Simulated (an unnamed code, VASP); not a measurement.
**BPH (zigzag BP ribbon N=2 H edges): VASP beside the unnamed code**

One calculation is typed for both programs; each brings its own data sets. How far apart do they land? The cell is taken from a series of runs on this material, whose earlier steps may have relaxed, scaled, displaced or heated it; both programs get it as it stands. Other levels of theory on this material are compared in a session of their own.

Program: the unnamed code. Level of theory: plane waves, with VASP 6.6.1 beside it; r2SCAN. Results are calculated unless marked as measured.

## Step 1: The starting structure

The cell holds 6 atoms: 2 H, 2 B and 2 P. Its edges and angles: a = 13.250 Å, b = 7.000 Å, c = 3.227 Å, α = 90.0°, β = 90.0°, γ = 90.0°. Vacuum lies along a and b. The structure's axis is c.

## Step 2: unnamed code: single point, r2SCAN

The unnamed code runs on its default PAW (the set named soft_2) files.

A single point takes one fixed geometry, so differences don't come from the geometry; what else differs is listed under the comparison.

File input.yaml:

```yaml
crystal:
  lattice:
    - [13.25, 0.0, 0.0]
    - [0.0, 7.0, 0.0]
    - [0.0, 0.0, 3.2271914397]
  atoms:
    - { symbol: H, position: [0.263047803, 0.5, 0.0] }
    - { symbol: B, position: [0.353298496, 0.5, 0.0] }
    - { symbol: P, position: [0.628649496, 0.5, 0.0] }
    - { symbol: H, position: [0.735109883, 0.5, 0.0] }
    - { symbol: P, position: [0.421757405, 0.5, 0.5] }
    - { symbol: B, position: [0.563419935, 0.5, 0.5] }
kpoints:
  mp_grid: { grid: [1, 1, 19] }
  band_path: { path: ["Γ", Z], npoints: 50 }
scf:
  occupations: { method: fermi_dirac, width: 0.05 }
hamiltonian:
  xc: r2scan
```

Command:

```console
dft run input.yaml --threads 4 --pin off --max-ram 16384MiB --backend cpu --events-out ev --progress --plain --runs-dir out
```

Numbers of over 12 decimals in the logs are rounded to 6 here.

The log of the run:

```text
Engine: dft, aarch64-unknown-linux-gnu
Pseudopotentials: kind: paw
Pseudopotential: H, paw, valence charge 1, recommended cutoff 500 eV (meta_gga), H.paw
Pseudopotential: B, paw, valence charge 3, recommended cutoff 500 eV (meta_gga), B.paw
Pseudopotential: P, paw, valence charge 5, recommended cutoff 500 eV (meta_gga), P.paw
Functional definition: r2SCAN
  parameter k0 = 0.174
  parameter k1 = 0.065
  parameter a1 = 4.9479
  exchange = r2scan_x(k0 = k0, k1 = k1, a1 = a1)
  correlation = r2scan_c
Crystal: 6 atoms, lattice volume = 299.322 Å³
Basis set: ecut = 500 eV, 7547 PW (Γ), exchange–correlation on 400×216×96 points (64 copies of the dense FFT grid, shifted against one another)
Bands: 15, of which v1, the nominal top of the filled ones, is band 9 counted from 1 (8 counted from 0)
Symmetry: 4 space group operations
Space group: Pmm2 (ITA 25), of the structure as read, at distance tolerance 6.7e-5 Å
k-points: 10 of 19
Non-local potential: H, projectors of the file, l = 0: 2, l = 1: 1
Non-local potential: B, projectors of the file, l = 0: 2, l = 1: 2, l = 2: 1
Non-local potential: P, projectors of the file, l = 0: 2, l = 1: 2, l = 2: 2
PAW form: soft (Blöchl's): semilocal exchange-correlation on the pseudo side does not see the compensation charge
PAW frozen core: B, regenerated for the run's functional (the file was generated under x = pbe(κ = 0.804, μ = 0.219515), c = pbe(β = 0.066725))
PAW frozen core: P, regenerated for the run's functional (the file was generated under x = pbe(κ = 0.804, μ = 0.219515), c = pbe(β = 0.066725))
PAW one-centre angular grid: H, 302 points (default); XC on 160 Gauss nodes
PAW one-centre angular grid: B, 302 points (default); XC on 160 Gauss nodes
PAW one-centre angular grid: P, 302 points (default); XC on 160 Gauss nodes
Initial density: superposition of atomic densities (neutral atoms: chi_scale 0, normalization atom), corrected by the library's trained network
Initial wavefunctions: pseudopotential atomic-orbital guess
Functional: x = r2scan, c = r2scan; τ floored in thin density (d = 2e-4 eV/Å³)
SCF iter   1: F=—  HF=-1863.008283 eV  |F-HF|=—  |Δ(HF+E_count)|=         —  Δρ=2.64e-3  dr2=2.76e-2  dr2_τ=2.49e-1  ethr=1.77e-3  ⟨swp⟩=10.5  Hψ=1286  notcnv=0
preconditioner: auto → Resta (q_TF=auto, 1.708 Å⁻¹)  ε∞=1.7  [insulator: Δε(μ)=1.557 eV  Ē_g=10.537 eV  σ=0.050 eV  W_gap=1.00  n_scr=20 (ndim 8)  ℏωp=9.1 eV  f_vac=0.620  D(μ)=0.00/eV (n_scr^D=0)  ε∞_Penn≈1.7  vacuum switching on, ρ_ref=8.1e-3 e/Å³]
SCF iter   2: F=—  HF=-1863.026684 eV  |F-HF|=—  |Δ(HF+E_count)|=   1.84e-2  Δρ=1.67e-3  dr2=7.85e-3  dr2_τ=2.10e-4  ethr=1.53e-4  ⟨swp⟩=4.0  Hψ=421  notcnv=0  defer=13
SCF iter   3: F=—  HF=-1863.038008 eV  |F-HF|=—  |Δ(HF+E_count)|=   1.13e-2  Δρ=5.35e-4  dr2=4.25e-3  dr2_τ=8.42e-5  ethr=4.36e-5  ⟨swp⟩=4.0  Hψ=294  notcnv=0  defer=13
SCF iter   4: F=—  HF=-1863.037821 eV  |F-HF|=—  |Δ(HF+E_count)|=   1.87e-4  Δρ=1.43e-4  dr2=8.66e-5  dr2_τ=7.22e-6  ethr=2.36e-5  ⟨swp⟩=2.9  Hψ=230  notcnv=0  defer=13
SCF iter   5: F=—  HF=-1863.037881 eV  |F-HF|=—  |Δ(HF+E_count)|=   6.03e-5  Δρ=6.21e-5  dr2=1.22e-5  dr2_τ=4.00e-7  ethr=4.81e-7  ⟨swp⟩=2.2  Hψ=291  notcnv=0  defer=13
SCF iter   6: F=—  HF=-1863.037944 eV  |F-HF|=—  |Δ(HF+E_count)|=   6.26e-5  Δρ=1.98e-5  dr2=3.06e-6  dr2_τ=1.01e-7  ethr=6.78e-8  ⟨swp⟩=2.0  Hψ=272  notcnv=0  defer=13
SCF iter   7: F=—  HF=-1863.037945 eV  |F-HF|=—  |Δ(HF+E_count)|=   1.52e-6  Δρ=6.09e-6  dr2=1.67e-7  dr2_τ=5.85e-9  ethr=1.70e-8  ⟨swp⟩=2.5  Hψ=226  notcnv=0  defer=13
SCF iter   8: F=-1863.037946 eV  HF=-1863.037946 eV  |F-HF|=6.66e-8  |Δ(HF+E_count)|=   5.24e-7  Δρ=1.65e-6  dr2=7.24e-9  dr2_τ=2.72e-10  ethr=5.56e-10  ⟨swp⟩=13.2  Hψ=786  notcnv=0
SCF 1 converged in 8 iterations: F = -1863.037946 eV  dr2 = 7.24e-9
  greatest PAW one-centre occupation: 0.773 electrons in one spin orbital (limit 2), on the P atom at site 4 (counted from 0), in its partial waves of l = 0
NSCF: frozen V_eff on 51 k-points
SCF converged after 8 iterations
Free energy (F): -1863.037946 eV
Harris-Foulkes:  -1863.037946 eV  (|F-HF|=6.66e-8)
Internal energy: -1863.037946 eV  (E = F + TS)
E sigma→0 (E₀):  -1863.037946 eV
Entropy (-TS):   -0.000000 eV (-0.000 meV/atom)
Fermi energy:    -2.069212 eV
--- Per-component energies (eV) ---
  E_band       = -158.757977
  E_kinetic    = 261.949831
  E_local      = -1767.858948  (includes V_loc(G=0)·N_el)
  E_nonlocal   = 93.752997
  E_hartree    = 750.026623
  E_xc         = -195.416237
  E_vxc        = -235.959352  (∫ρ·V_xc dr)
  E_paw        = -1313.049264  (= ΣΔE_a)
  E_vpaw       = -22.873985  (= ΣTr[D̂ρ^β])
  E_aug_tail   = -0.000904  (compensation charges beyond the density's cutoff)
  E_vtau       = 12.180311  (kinetic-family band-sum trace: ∫τ·v_τ [+ j·A + Jᵃ·Aᵃ] dr)
  E_ewald      = 307.776525
  E_core_change = -0.218568  (= ΣΔE_core)
  E_smearing   = -0.000000  (= −TS)
  E_closure    = 0.000000  (closes the sum)
  Σ components = -1863.037946   (vs F -1863.037946, Δ=0.00e0)
--- Band table (eV; the first three rows and the last of 10) ---
  k-point 0: bands = [... 5 lower, -6.1608, -5.4980, -4.9263, -4.6818, 0.6246, 0.7357, 1.5807, 1.8611, ... 2 higher]
  k-point 1: bands = [... 5 lower, -6.2660, -5.5042, -5.0984, -4.6458, 0.6179, 0.9614, 1.6319, 1.9315, ... 2 higher]
  k-point 2: bands = [... 5 lower, -6.1578, -5.5544, -5.5344, -4.5381, 0.5871, 1.5238, 1.7533, 1.9546, ... 2 higher]
  k-point 9: bands = [... 5 lower, -7.1471, -6.8338, -3.7769, -2.9272, -1.2185, -0.4380, 1.3605, 1.7835, ... 2 higher]
```

The job ended after 12 s (4 threads of Arm Neoverse V1, shared host; peak memory 0.92 GiB).

## Step 3: VASP: single point, r2SCAN

The same cell, functional, mesh and smearing now go to VASP, with its own data sets.

Lines of VASP's logs that name or quote its potential files are left out.

File INCAR:

```
SYSTEM = BPH
PREC = Accurate
ENCUT = 460
EDIFF = 1E-06
NELM = 120
ISMEAR = -1
SIGMA = 0.05
LREAL = .FALSE.
ALGO = Normal
METAGGA = R2SCAN
LASPH = .TRUE.
NBANDS = 15
LORBIT = 11
LWAVE = .FALSE.
LCHARG = .FALSE.
ISIF = 2
GGA_COMPAT = .FALSE.
EFERMI = MIDGAP
LMIXTAU = .TRUE.
KPAR = 2
```

File POSCAR:

```
BPH
1.0
   13.2500000000      0.0000000000      0.0000000000
    0.0000000000      7.0000000000      0.0000000000
    0.0000000000      0.0000000000      3.2271914397
H B P
2 2 2
Direct
    0.2630478030      0.5000000000      0.0000000000
    0.7351098830      0.5000000000      0.0000000000
    0.3532984960      0.5000000000      0.0000000000
    0.5634199350      0.5000000000      0.5000000000
    0.6286494960      0.5000000000      0.0000000000
    0.4217574050      0.5000000000      0.5000000000
```

File KPOINTS:

```
Automatic mesh
0
Gamma
1 1 19
0 0 0
```

PAW data sets: H, B and P (PBE family, release 64).

Command:

```console
mpirun -np 2 vasp_std
```

The log of the run:

```text
[banner, memory and clock lines left out]
running    2 mpi-ranks, on    1 nodes
 distrk:  each k-point on    1 cores,    2 groups
 distr:  one band on    1 cores,    1 groups

 POSCAR found type information on POSCAR H B P
 POSCAR found :  3 types and       6 ions
|                                                                             |
|               ----> ADVICE to this user running VASP <----                  |
|                                                                             |
|     You enforced a specific xc type in the INCAR file but a different       |
|     [... a line on the potential file left out ...]
|     I HOPE YOU KNOW WHAT YOU ARE DOING!                                     |
|                                                                             |

 LDA part: xc-table for (None), standard interpolation
 POSCAR, INCAR and KPOINTS ok, starting setup
 FFT: planning ... GRIDC
 FFT: planning ... GRID_SOFT
 FFT: planning ... GRID
 WAVECAR not read
 entering main loop
       N       E                     dE             d eps       ncg     rms          rms(c)
DAV:   1     0.889113489863E+02    0.88911E+02   -0.53058E+03   300   0.748E+02
DAV:   2    -0.301953369498E+02   -0.11911E+03   -0.11263E+03   471   0.152E+02
DAV:   3    -0.440849357166E+02   -0.13890E+02   -0.13829E+02   363   0.614E+01
DAV:   4    -0.443806298707E+02   -0.29569E+00   -0.29448E+00   419   0.106E+01
DAV:   5    -0.443896985874E+02   -0.90687E-02   -0.90670E-02   423   0.182E+00    0.118E+01
DAV:   6    -0.418534075055E+02    0.25363E+01   -0.35114E+00   398   0.101E+01    0.719E+00
DAV:   7    -0.386344555550E+02    0.32190E+01   -0.58748E-01   440   0.615E+00    0.174E+00
DAV:   8    -0.408385783937E+02   -0.22041E+01   -0.12674E+00   391   0.670E+00    0.719E-01
DAV:   9    -0.396521335148E+02    0.11864E+01   -0.18130E-01   335   0.329E+00    0.404E-01
DAV:  10    -0.393793708322E+02    0.27276E+00   -0.10679E-01   370   0.230E+00    0.158E-01
DAV:  11    -0.393429739832E+02    0.36397E-01   -0.91585E-02   307   0.263E+00    0.146E-01
DAV:  12    -0.392940952448E+02    0.48879E-01   -0.33728E-02   328   0.157E+00    0.134E-01
DAV:  13    -0.392935397062E+02    0.55554E-03   -0.97754E-03   314   0.748E-01    0.756E-02
DAV:  14    -0.393168901789E+02   -0.23350E-01   -0.86393E-03   363   0.884E-01    0.618E-02
[...]
DAV:  23    -0.393267045876E+02   -0.26887E-03   -0.14341E-04   321   0.128E-01    0.223E-03
DAV:  24    -0.393273435107E+02   -0.63892E-03   -0.50380E-04   300   0.205E-01    0.225E-03
DAV:  25    -0.393274431013E+02   -0.99591E-04   -0.50766E-05   384   0.724E-02    0.149E-03
DAV:  26    -0.393274866381E+02   -0.43537E-04   -0.31795E-05   342   0.612E-02    0.950E-04
DAV:  27    -0.393274777089E+02    0.89292E-05   -0.21729E-05   412   0.509E-02    0.784E-04
DAV:  28    -0.393274871696E+02   -0.94607E-05   -0.10275E-05   363   0.346E-02    0.538E-04
DAV:  29    -0.393274922262E+02   -0.50566E-05   -0.26017E-06   342   0.181E-02    0.292E-04
DAV:  30    -0.393274925721E+02   -0.34582E-06   -0.35513E-07   311   0.704E-03
   1 F= -.39327493E+02 E0= -.39327493E+02  d E =-.387453E-07
```

Hardware: 2 MPI ranks of Intel Xeon 6975P-C (Granite Rapids), shared host.

From OUTCAR (step 3):

```text
ion  position               nearest neighbor table
   1  0.263  0.500  0.000-   3 1.20
   2  0.735  0.500  0.000-   5 1.41
   3  0.353  0.500  0.000-   1 1.20   6 1.85   6 1.85
   4  0.563  0.500  0.500-   5 1.83   5 1.83   6 1.88
   5  0.629  0.500  0.000-   2 1.41   4 1.83   4 1.83
   6  0.422  0.500  0.500-   3 1.85   3 1.85   4 1.88

  LATTYP: Found a simple orthorhombic cell.
 ALAT       =     3.2271914397
 B/A-ratio  =     2.1690687184
 C/A-ratio  =     4.1057372169

 Subroutine GETGRP returns: Found  4 space group operations
 (whereof  4 operations were pure point group operations)

The static configuration has the point symmetry C_2v.

 Found     10 irreducible k-points:

   k-points           NKPTS =     10   k-points in BZ     NKDIM =     10   number of bands    NBANDS=     15

   dimension x,y,z NGX =    96 NGY =   50 NGZ =   24
   dimension x,y,z NGXF=   192 NGYF=  100 NGZF=   48

   ENCUT  =  460.0 eV  33.81 Ry    5.81 a.u.  23.17 12.24  5.64*2*pi/ulx,y,z

   NELECT =      18.0000    total number of electrons

 k-points in reciprocal lattice and weights: Automatic mesh
   0.00000000  0.00000000  0.00000000       0.053
   0.00000000  0.00000000  0.05263158       0.105
   0.00000000  0.00000000  0.10526316       0.105
   0.00000000  0.00000000  0.15789474       0.105
   0.00000000  0.00000000  0.21052632       0.105
   0.00000000  0.00000000  0.26315789       0.105
   0.00000000  0.00000000  0.31578947       0.105
   0.00000000  0.00000000  0.36842105       0.105
   0.00000000  0.00000000  0.42105263       0.105
   0.00000000  0.00000000  0.47368421       0.105

 average (electrostatic) potential at core
       1 -41.0216       2 -43.0270       3 -36.4285       4 -36.8410       5 -94.3703
       6 -94.0896

 E-fermi :  -2.3546

 k-point     1 :       0.0000    0.0000    0.0000
  band No.  band energies     occupation
    ...
      5      -6.5923      2.00000
      6      -6.4628      2.00000
      7      -5.8076      2.00000
      8      -5.2321      2.00000
      9      -4.9725      2.00000
     10       0.3451      0.00000
     11       0.4648      0.00000
     12       1.2984      0.00000
     13       1.5906      0.00000
     14       1.7768      0.00000
    ...

 k-point     2 :       0.0000    0.0000    0.0526
  band No.  band energies     occupation
    ...
      5      -6.6481      2.00000
      6      -6.5562      2.00000
      7      -5.8134      2.00000
      8      -5.4033      2.00000
      9      -4.9365      2.00000
     10       0.3386      0.00000
     11       0.6900      0.00000
     12       1.3492      0.00000
     13       1.6601      0.00000
     14       1.8749      0.00000
    ...

 k-point     3 :       0.0000    0.0000    0.1053
  band No.  band energies     occupation
    ...
      5      -7.1173      2.00000
      6      -6.4480      2.00000
      7      -5.8595      2.00000
      8      -5.8409      2.00000
      9      -4.8289      2.00000
     10       0.3085      0.00000
     11       1.2513      0.00000
     12       1.4719      0.00000
     13       1.6793      0.00000
     14       2.2867      0.00000
    ...

  Total       -1.2066934      0.3314063     -1.0139492      0.0000000      0.0000000      0.0000000
  in kB       -6.4590535      1.7739144     -5.4273537      0.0000000      0.0000000      0.0000000
  external PRESSURE =      -3.3708309 kB  Pullay stress =       0.0000000 kB

  energy-cutoff  :      460.00
  volume of cell :      299.32
      direct lattice vectors                 reciprocal lattice vectors
    13.250000000  0.000000000  0.000000000     0.075471698  0.000000000  0.000000000
     0.000000000  7.000000000  0.000000000     0.000000000  0.142857143  0.000000000
     0.000000000  0.000000000  3.227191440     0.000000000  0.000000000  0.309866960

 POSITION                                       TOTAL-FORCE (eV/Angst)
 -----------------------------------------------------------------------------------
      3.48538      3.50000      0.00000         0.155261      0.000000      0.000000
      9.74021      3.50000      0.00000        -0.289216      0.000000      0.000000
      4.68121      3.50000      0.00000        -0.019302      0.000000      0.000000
      7.46531      3.50000      1.61360        -0.032779      0.000000      0.000000
      8.32961      3.50000      0.00000         0.165290      0.000000      0.000000
      5.58829      3.50000      1.61360         0.020744      0.000000      0.000000
 -----------------------------------------------------------------------------------
    total drift:                                0.001463     -0.000000      0.000004

  FREE ENERGIE OF THE ION-ELECTRON SYSTEM (eV)
  ---------------------------------------------------
  free  energy   TOTEN  =       -39.3274925721 eV

  energy  without entropy=      -39.3274925333  energy(sigma->0) =      -39.32749255

 total charge
# of ion       s       p       d       tot
------------------------------------------
    1        0.610   0.022   0.000   0.632
    2        0.566   0.025   0.000   0.591
    3        0.724   1.208   0.000   1.932
    4        0.706   1.243   0.000   1.949
    5        0.970   1.656   0.000   2.627
    6        0.981   1.641   0.000   2.622
--------------------------------------------------
tot          4.557   5.796   0.000  10.353

[... 3 further parts left out ...]
```

## Step 4: Differences

Known differences besides the potentials themselves: VASP keeps PBE cores, the unnamed code makes them for the functional; the cutoff is 500 eV in the unnamed code and 460 eV in VASP. Total energies have different zeros and are not compared.

Compared:

| quantity | unnamed code | VASP | difference |
| --- | --- | --- | --- |
| gap on the k mesh (eV) | 1.622 | 1.643 | -0.021 |

A gap on the mesh is an upper bound, since the band edges may lie between its points.

## Step 5: What came out

```json
{
 "difference in gap on the k mesh (single point, r2SCAN)": "-0.021 eV"
}
```

The difference in gap on the k mesh is -0.021 eV (single point, r2SCAN), within the 0.08 eV picked in this series as the mark of a large difference. 6 further pairs of this series are not shown here. Such differences can come from data sets, numerical settings and the points named under the comparisons, not from the functional's error against experiment.

[Lines on the potential files, build, host, timing and source positions are cut from VASP's logs without a mark.]

[Logs are printed without paths, hosts, clocks, repeated set-up lines and the standing remarks that a program may print on its own settings, such as how far it seeks lower states.]

[Hosts, paths, dates, database ids (printed as entryN), source tags and the programs' standing remarks are cut or masked in the printed files.]

[VASP runs that did not converge can be left out without a line of their own.]
